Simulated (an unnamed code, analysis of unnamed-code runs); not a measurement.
# TiO2 (I4_1/amd), nudged elastic band: V_Ti hop (3.8 Å) (q = 0)

Aim: the barrier of one jump in TiO2 (I4_1/amd) at charge 0: V_Ti hop (3.8 Å). The model is a cell of 96 host atoms with 1 Ti taken out; Ti is the atom that moves.

Main program and level: unnamed code; plane-wave PAW DFT, PBEsol; nudged elastic band between two relaxed defect structures.

## 1. The structure

The cell holds 95 atoms: 31 Ti and 64 O. Its edges and angles: a = 10.660 Å, b = 10.660 Å, c = 9.558 Å, α = 90.0°, β = 90.0°, γ = 90.0°. It derives from TiO2 (space group I4_1/amd). Nearest the centre at fractional (0.625, 0.625, 0.500): O80 at 0.41 Å, Ti74 at 1.88 Å, Ti76 at 2.39 Å, O43 at 2.70 Å, O90 at 2.70 Å, O89 at 2.70 Å, O66 at 2.70 Å, O85 at 2.74 Å.

The cell's shortest repeat is 9.6 Å.

## 2. Relaxation of the start point, charge 0

A barrier is counted from a minimum, so both ends are relaxed first. Small random displacements break the symmetry of the ideal sites, so that the defect can distort if it gains by it. A width of 0.01 eV lets levels that lie close at the Fermi energy share an electron.

A first try with fixed occupations did not converge, so this run has a small smearing.

q0.start_smeared/input.yaml

```yaml
crystal:
  lattice:
    - [7.53758642, 7.53758642, 0.0]
    - [-7.53758642, 7.53758642, 0.0]
    - [0.0, 0.0, 9.55830747]
  atoms:
    - { symbol: Ti, position: [0.0, 0.0, 0.0] }
    - { symbol: Ti, position: [0.0, 0.25, 0.5] }
[... 5 atom lines left out ...]
    - { symbol: Ti, position: [0.375, 0.375, 0.25] }
[... 3 atom lines left out ...]
    - { symbol: O, position: [0.375, 0.375, 0.45743051] }
[... 13 atom lines left out ...]
    - { symbol: Ti, position: [0.0, 0.75, 0.5] }
    - { symbol: Ti, position: [0.25, 0.5, 0.5] }
[... 3 atom lines left out ...]
    - { symbol: Ti, position: [0.375, 0.625, 0.75] }
    - { symbol: Ti, position: [0.375, 0.875, 0.25] }
[... 3 atom lines left out ...]
    - { symbol: O, position: [0.375, 0.875, 0.45743051] }
    - { symbol: O, position: [0.0, 0.5, 0.20743051] }
    - { symbol: O, position: [0.0, 0.75, 0.70743051] }
    - { symbol: O, position: [0.25, 0.5, 0.70743051] }
[... 3 atom lines left out ...]
    - { symbol: O, position: [0.375, 0.625, 0.54256949] }
[... 1 atom line left out ...]
    - { symbol: O, position: [0.0, 0.5, 0.79256949] }
    - { symbol: O, position: [0.0, 0.75, 0.29256949] }
    - { symbol: O, position: [0.25, 0.5, 0.29256949] }
    - { symbol: O, position: [0.25, 0.75, 0.79256949] }
[... 1 atom line left out ...]
    - { symbol: Ti, position: [0.5, 0.25, 0.5] }
    - { symbol: Ti, position: [0.75, 0.0, 0.5] }
[... 2 atom lines left out ...]
    - { symbol: Ti, position: [0.625, 0.375, 0.75] }
[... 1 atom line left out ...]
    - { symbol: Ti, position: [0.875, 0.375, 0.25] }
[... 3 atom lines left out ...]
    - { symbol: O, position: [0.875, 0.375, 0.45743051] }
[... 1 atom line left out ...]
    - { symbol: O, position: [0.5, 0.25, 0.70743051] }
    - { symbol: O, position: [0.75, 0.0, 0.70743051] }
[... 2 atom lines left out ...]
    - { symbol: O, position: [0.625, 0.375, 0.54256949] }
[... 2 atom lines left out ...]
    - { symbol: O, position: [0.5, 0.0, 0.79256949] }
    - { symbol: O, position: [0.5, 0.25, 0.29256949] }
    - { symbol: O, position: [0.75, 0.0, 0.29256949] }
    - { symbol: O, position: [0.75, 0.25, 0.79256949] }
[... 1 atom line left out ...]
    - { symbol: Ti, position: [0.75, 0.5, 0.5] }
[... 1 atom line left out ...]
    - { symbol: Ti, position: [0.625, 0.625, 0.25] }
    - { symbol: Ti, position: [0.625, 0.875, 0.75] }
    - { symbol: Ti, position: [0.875, 0.625, 0.75] }
    - { symbol: Ti, position: [0.875, 0.875, 0.25] }
    - { symbol: O, position: [0.625, 0.625, 0.45743051] }
[... 2 atom lines left out ...]
    - { symbol: O, position: [0.875, 0.875, 0.45743051] }
    - { symbol: O, position: [0.5, 0.5, 0.20743051] }
    - { symbol: O, position: [0.5, 0.75, 0.70743051] }
    - { symbol: O, position: [0.75, 0.5, 0.70743051] }
    - { symbol: O, position: [0.75, 0.75, 0.20743051] }
    - { symbol: O, position: [0.625, 0.625, 0.04256949] }
    - { symbol: O, position: [0.625, 0.875, 0.54256949] }
    - { symbol: O, position: [0.875, 0.625, 0.54256949] }
[... 1 atom line left out ...]
    - { symbol: O, position: [0.5, 0.5, 0.79256949] }
    - { symbol: O, position: [0.5, 0.75, 0.29256949] }
    - { symbol: O, position: [0.75, 0.5, 0.29256949] }
    - { symbol: O, position: [0.75, 0.75, 0.79256949] }
basis:
  ecutwfc: 420
  xc_grid: 2
hamiltonian:
  xc: pbesol
kpoints:
  mp_grid: { grid: [1, 1, 1], shift: [0.25, 0.25, 0.25] }
scf:
  occupations: { method: fermi_dirac, width: 0.01 }
  max_iter: 120
output:
  forces: true
relax:
  f_tol: 0.02
  max_steps: 70
  random_displacement: { amplitude: 0.03, seed: 1566 }
```

Started as:

```bash
dft run input.yaml --threads 32 --pin off --max-ram 84787MiB --backend cuda --events-out ev --progress --plain --runs-dir out --max-vram 78GiB
```

What it wrote:

```text
[... repeated set-up lines and file paths are left out, and long positions are rounded to six places ...]
[...]
Engine: dft, aarch64-unknown-linux-gnu
[...]
Pseudopotential: Ti, paw, valence charge 12, recommended cutoff 420 eV (normal), Ti.paw
Pseudopotential: O, paw, valence charge 6, recommended cutoff 420 eV (normal), O.paw
Functional definition: PBEsol
[...]
Crystal: 95 atoms, lattice volume = 1086.114 Å³
Basis set: ecut = 420 eV, 21163 PW (Γ), exchange–correlation on 144×144×128 points (8 copies of the dense FFT grid, shifted against one another)
Bands: 473, of which v1, the nominal top of the filled ones, is band 378 counted from 1 (377 counted from 0)
[...]
k-points: 1
[...]
SCF 1 converged in 40 iterations: F = -112703.649108 eV  dr2 = 7.05e-6
[...]
relax step   1: F+E_penalty+E_count = -112703.64910776 eV  Δ(F+E_penalty+E_count) = +0.000e0 eV  max|allowed force component| = 1.851e0 eV/Å  Δτ_max = 0.0000 Å  (40 SCF iters, dr2 threshold 1.00e-5 eV [...]
[... the SCF cycles and remarks between the steps are left out from here to the last step ...]
relax step   9: F+E_penalty+E_count = -112705.91718435 eV  Δ(F+E_penalty+E_count) = -1.504e-2 eV  max|allowed force component| = 4.497e-2 eV/Å  Δτ_max = 0.0198 Å  (18 SCF iters, accepted)
relax step  10: F+E_penalty+E_count = -112705.91623169 eV  Δ(F+E_penalty+E_count) = +9.527e-4 eV  max|allowed force component| = 5.182e-2 eV/Å  Δτ_max = 0.0197 Å  (14 SCF iters, rejected (line search) [...]
[...]
relax step  13: F+E_penalty+E_count = -112705.91838059 eV  Δ(F+E_penalty+E_count) = -1.942e-4 eV  max|allowed force component| = 1.528e-2 eV/Å  Δτ_max = 0.0028 Å  (11 SCF iters, accepted)
[...]
```

Elapsed: 14 s, on 1 × NVIDIA GB200 with 32 threads of Arm Neoverse V2, shared host; peak memory 1.3 GiB; 46 s of CPU time.

The steps of the relaxation:

```
step  energy less that of the first step (eV)  largest force component (eV/Å)
   1                                   0.0000                          1.8511
   5                                  -2.2183                          0.4274
   9                                  -2.2681                          0.0450
  13                                  -2.2693                          0.0153
```

The atoms that moved most (Å, from the sites as typed, ahead of the random displacement, the mean shift of all atoms taken out):

```
atom      dx      dy      dz  length
 O85   0.001   0.004   0.451   0.451
 O93  -0.001   0.017  -0.431   0.431
Ti76  -0.073   0.006   0.127   0.147
Ti32   0.071   0.006   0.128   0.147
Ti31   0.000   0.059  -0.134   0.147
Ti77   0.001  -0.052  -0.128   0.138
 O81   0.000   0.026   0.094   0.098
 O44  -0.022  -0.002  -0.091   0.094
```

Neighbours of Ti74 at the end:

```
atom  distance (Å)
 O80         1.820
 O66         1.939
 O90         1.949
 O94         1.984
 O60         1.987
 O86         2.051
Ti76         2.917
Ti56         3.031
Ti54         3.056
Ti78         3.086
```

This step gave:

| Property | Result |
| --- | --- |
| free energy | -112705.9184 eV |
| smearing term TS | 0.01318 eV |
| r.m.s. move of the farther half of the atoms | 0.03348 Å |
| largest move from the ideal geometry of this structure, a common shift of the far atoms taken out | 0.4460 Å |

The relaxation gained 2.269 eV and ended with a largest force component of 0.015 eV/Å.

## 3. Relaxation of the end point, charge 0

The end point is relaxed in the same cell and settings, so that the two energies compare. Atoms more than 3.2 Å from the middle of the hop start where the first relaxation left them, the nearer ones on or close to their ideal places, with small random displacements.

q0.end/input.yaml

```yaml
crystal:
  lattice:
    - [7.53758642, 7.53758642, 0.0]
    - [-7.53758642, 7.53758642, 0.0]
    - [0.0, 0.0, 9.55830747]
  atoms:
    - { symbol: Ti, position: [-0.00046372, -0.00024664, -7.488e-05] }
    - { symbol: Ti, position: [-0.00048942, 0.24955029, 0.49936854] }
[... 40 atom lines left out ...]
    - { symbol: O, position: [0.375, 0.625, 0.54256949] }
[... 22 atom lines left out ...]
    - { symbol: O, position: [0.625, 0.375, 0.54256949] }
[... 7 atom lines left out ...]
    - { symbol: Ti, position: [0.5, 0.75, 0.5] }
[... 1 atom line left out ...]
    - { symbol: Ti, position: [0.625, 0.625, 0.25] }
[... 3 atom lines left out ...]
    - { symbol: O, position: [0.625, 0.625, 0.45743051] }
[... 4 atom lines left out ...]
    - { symbol: O, position: [0.5, 0.75, 0.70743051] }
    - { symbol: O, position: [0.75, 0.5, 0.70743051] }
[... 2 atom lines left out ...]
    - { symbol: O, position: [0.625, 0.875, 0.54256949] }
    - { symbol: O, position: [0.875, 0.625, 0.54256949] }
[... 1 atom line left out ...]
    - { symbol: O, position: [0.49931935, 0.50002933, 0.7898579] }
    - { symbol: O, position: [0.5, 0.75, 0.29256949] }
    - { symbol: O, position: [0.75, 0.5, 0.29256949] }
    - { symbol: O, position: [0.75149286, 0.75237351, 0.79008486] }
basis:
  ecutwfc: 420
  xc_grid: 2
hamiltonian:
  xc: pbesol
kpoints:
  mp_grid: { grid: [1, 1, 1], shift: [0.25, 0.25, 0.25] }
scf:
  occupations: { method: fermi_dirac, width: 0.01 }
  max_iter: 120
output:
  forces: true
relax:
  f_tol: 0.02
  max_steps: 70
  random_displacement: { amplitude: 0.01, seed: 1566 }
```

What it wrote:

```text
[...]
Crystal: 95 atoms, lattice volume = 1086.114 Å³
Basis set: ecut = 420 eV, 21163 PW (Γ), exchange–correlation on 144×144×128 points (8 copies of the dense FFT grid, shifted against one another)
Bands: 473, of which v1, the nominal top of the filled ones, is band 378 counted from 1 (377 counted from 0)
[...]
k-points: 1
[...]
SCF iter   2: F=—  HF=-112707.021658 eV  |F-HF|=—  |Δ(HF+E_count)|=    2.66e0  Δρ=5.42e-2  dr2=2.51e1  ethr=1.77e-3  ⟨swp⟩=3.0  Hψ=794  notcnv=0  defer=89
[...]
SCF iter  29: F=-112702.735987 eV  HF=-112702.735994 eV  |F-HF|=6.94e-6  |Δ(HF+E_count)|=   6.72e-7  Δρ=2.75e-5  dr2=8.65e-6  ethr=1.32e-9  ⟨swp⟩=2.0  Hψ=1057  notcnv=0
SCF 1 converged in 29 iterations: F = -112702.735987 eV  dr2 = 8.65e-6
[...]
relax step   1: F+E_penalty+E_count = -112702.73598721 eV  Δ(F+E_penalty+E_count) = +0.000e0 eV  max|allowed force component| = 3.587e0 eV/Å  Δτ_max = 0.0000 Å  (29 SCF iters, dr2 threshold 1.00e-5 eV [...]
[...]
relax step   9: F+E_penalty+E_count = -112705.91784332 eV  Δ(F+E_penalty+E_count) = -1.817e-3 eV  max|allowed force component| = 4.575e-2 eV/Å  Δτ_max = 0.0089 Å  (14 SCF iters, accepted)
[...]
relax step  10: F+E_penalty+E_count = -112705.91798318 eV  Δ(F+E_penalty+E_count) = -1.399e-4 eV  max|allowed force component| = 1.820e-2 eV/Å  Δτ_max = 0.0100 Å  (13 SCF iters, accepted)
[...]
```

Wall time 9.1 s (1 × NVIDIA GB200 with 32 threads); peak memory 1.4 GiB.

Relaxation path:

```
step  energy less that of the first step (eV)  largest force component (eV/Å)
   1                                   0.0000                          3.5874
   5                                  -3.1602                          0.2115
   9                                  -3.1819                          0.0457
  10                                  -3.1820                          0.0182
```

The atoms that moved most (Å, from the sites as typed, ahead of the random displacement):

```
atom      dx      dy      dz  length
 O86   0.006   0.006   0.450   0.450
 O94   0.001   0.017  -0.438   0.438
Ti76   0.071   0.007   0.127   0.146
Ti78   0.004  -0.060  -0.126   0.140
Ti77   0.003   0.058   0.124   0.137
Ti54   0.002   0.038  -0.128   0.133
Ti32  -0.069   0.003  -0.113   0.132
Ti31   0.002  -0.039   0.126   0.132
```

Neighbours of Ti74 at the end:

```
atom  distance (Å)
 O80         1.821
 O43         1.939
 O89         1.949
 O93         1.983
 O36         1.986
 O85         2.052
Ti76         2.915
Ti32         3.031
Ti31         3.057
Ti77         3.086
```

Read from the output:

- free energy: -112705.9180 eV
- smearing term TS: 0.01350 eV
- r.m.s. move of the farther half of the atoms: 0.03326 Å
- largest move from the ideal geometry of this structure, a common shift of the far atoms taken out: 0.4471 Å

The relaxation gained 3.182 eV and ended with a largest force component of 0.018 eV/Å. The end lies within 1 meV of the start.

(Part 1 of 2 ends here.)

[Logs are printed without paths, hosts, clocks, repeated set-up lines and the standing remarks that a program may print on its own settings, such as how far it seeks lower states.]

[Hosts, paths, dates, database ids (printed as entryN), source tags and the programs' standing remarks are cut or masked in the printed files.]
